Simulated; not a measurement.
A trial structure of C was built thus: 4-connected net of one element (Ia-3, No. 206). Its size is a rough estimate.

```yaml
crystal:
  lattice:
    - [-2.12580, 2.12580, 2.12580]
    - [2.12580, -2.12580, 2.12580]
    - [2.12580, 2.12580, -2.12580]
  atoms:
    - { symbol: C, position: [0.70215, 0.70215, 0.70215] }
    - { symbol: C, position: [0.50000, 0.00000, 0.79785] }
    - { symbol: C, position: [0.79785, 0.50000, 0.00000] }
    - { symbol: C, position: [0.00000, 0.79785, 0.50000] }
    - { symbol: C, position: [0.29785, 0.29785, 0.29785] }
    - { symbol: C, position: [0.50000, 0.00000, 0.20215] }
    - { symbol: C, position: [0.20215, 0.50000, 0.00000] }
    - { symbol: C, position: [0.00000, 0.20215, 0.50000] }
```

Computed with DFT PBE, scalar-relativistic, plane waves, PAW. Cutoff 420 eV, Gaussian smearing, Γ-centred meshes. Cell and atoms relax first on a coarse mesh and then on a converged one. In between, the cell is made exact in the group found at 0.06 Å. The steps can't lower the symmetry of their start. No spin polarisation.

A guess keeps its type if space group and coordination stay and the shape of the cell changes little (axis ratios within about 15 %, angles within 6°); the volume may change.

Problem. Will the relaxed cell still be of the starting type?

Solution. It keeps its type. The symmetry stays Ia-3 (No. 206). The volume per atom grows by 16.7 %, from 4.8 to 5.6 Å³. The shortest distance goes from 1.49 Å (C–C) to 1.45 Å (C–C). Counting neighbours within 15 % of an atom's shortest distance, the start has C 4 and the end C 4.

The last run used an 8×8×8 mesh for its 8-atom cell and Gaussian smearing of 0.02 eV. A structure relaxed within its symmetry needn't be a true minimum. Another cell of C relaxed alike, in P4/mmm, lies 0.32 eV/atom lower, so this cell isn't the stable form at this level.

Wall time of the runs, where recorded: PBE single point (8 atoms), 1.3 s; PBE cell relaxation (3 runs, 4 to 8 atoms), 5.8 to 17 s each. They ran on one thread of Arm Neoverse V1 or Arm Neoverse V2. Launch command: `dft run input.yaml --threads 1 --pin off --max-ram 2048MiB --backend cpu --events-out ev --progress --plain --runs-dir out`. Each time covers all that its run computed. The hosts were shared, and the program was a development build.
